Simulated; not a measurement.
All numbers below come from DFT PBE, scalar-relativistic, plane waves, PAW. All cells share a 420 eV cutoff and Γ-centred k meshes spaced at most about 0.3 Å⁻¹ (about 0.25 or finer for metals, 2π included). No spin polarisation.

Each guess is relaxed in cell and atoms at zero pressure, on a coarse mesh first where it starts far from rest and then on a converged one. The steps can't lower the symmetry of the start, but it can rise. Energies are static (0 K, no zero-point motion).

Two unrelaxed guesses for CdSeS3:

A.

```cif
data_structure
_symmetry_space_group_name_H-M 'Pm-3m'
_symmetry_Int_Tables_number 221
_cell_length_a 4.8987
_cell_length_b 4.8987
_cell_length_c 4.8987
_cell_angle_alpha 90.000
_cell_angle_beta 90.000
_cell_angle_gamma 90.000
_cell_volume 117.55
loop_
_atom_site_label
_atom_site_type_symbol
_atom_site_symmetry_multiplicity
_atom_site_Wyckoff_symbol
_atom_site_fract_x
_atom_site_fract_y
_atom_site_fract_z
_atom_site_occupancy
Cd1 Cd 1 b 0.50000 0.50000 0.50000 1
Se1 Se 1 a 0.00000 0.00000 0.00000 1
S1 S 3 c 0.50000 0.00000 0.50000 1
```

B.

```cif
data_structure
_symmetry_space_group_name_H-M 'Pm'
_symmetry_Int_Tables_number 6
_cell_length_a 4.7667
_cell_length_b 4.7700
_cell_length_c 4.7701
_cell_angle_alpha 90.000
_cell_angle_beta 90.055
_cell_angle_gamma 90.000
_cell_volume 108.46
loop_
_atom_site_label
_atom_site_type_symbol
_atom_site_symmetry_multiplicity
_atom_site_Wyckoff_symbol
_atom_site_fract_x
_atom_site_fract_y
_atom_site_fract_z
_atom_site_occupancy
Cd1 Cd 1 b 0.48700 0.50000 0.50206 1
Se1 Se 1 a 0.99160 0.00000 0.00093 1
S1 S 1 a 0.48683 0.00000 0.50360 1
S2 S 1 b 0.98684 0.50000 0.50119 1
S3 S 1 b 0.48774 0.50000 0.00221 1
```

Question: Where do they end, and which end is lower?

Answer: B ends lower, by 0.98 eV/atom. A: Pm-3m at 23.5 Å³/atom → Pm-3m (cubic perovskite type) at 24.0 Å³/atom; B: Pm at 21.7 Å³/atom → Pmm2 at 25.5 Å³/atom. Counting S atoms around Cd and Se (those within 1.25 times the shortest such distance or 1.15 times the sum of covalent radii; a plus sign parts nearer from farther groups; the shortest distance is added where it is long for a bond), the end of A has Cd 6, Se 12 from 3.5 Å and the end of B has Cd 4+2, Se 4. The end of B holds S–S pairs (shortest 2.05 Å); in the end of A the shortest S–S distance is 3.49 Å. End of A. Conventional cell: a = 4.932 Å. Cd has 6 S at 2.47 Å; around Se lie 12 S at 3.49 Å (long contacts); S has 2 Cd at 2.47 Å, 4 Se at 3.49 Å and 8 S at 3.49 Å. End of B. Conventional cell: a = 4.685 Å, b = 5.027 Å, c = 5.420 Å. Around Cd lie 4 S at 2.62–2.70 Å and 2 S at 3.21 Å; Se has 4 S at 2.47–2.55 Å; S on its first site has 2 Se at 2.47 Å and 2 Cd at 2.70 Å; 2 more sites not described.

Ends held by symmetry can be saddle points.
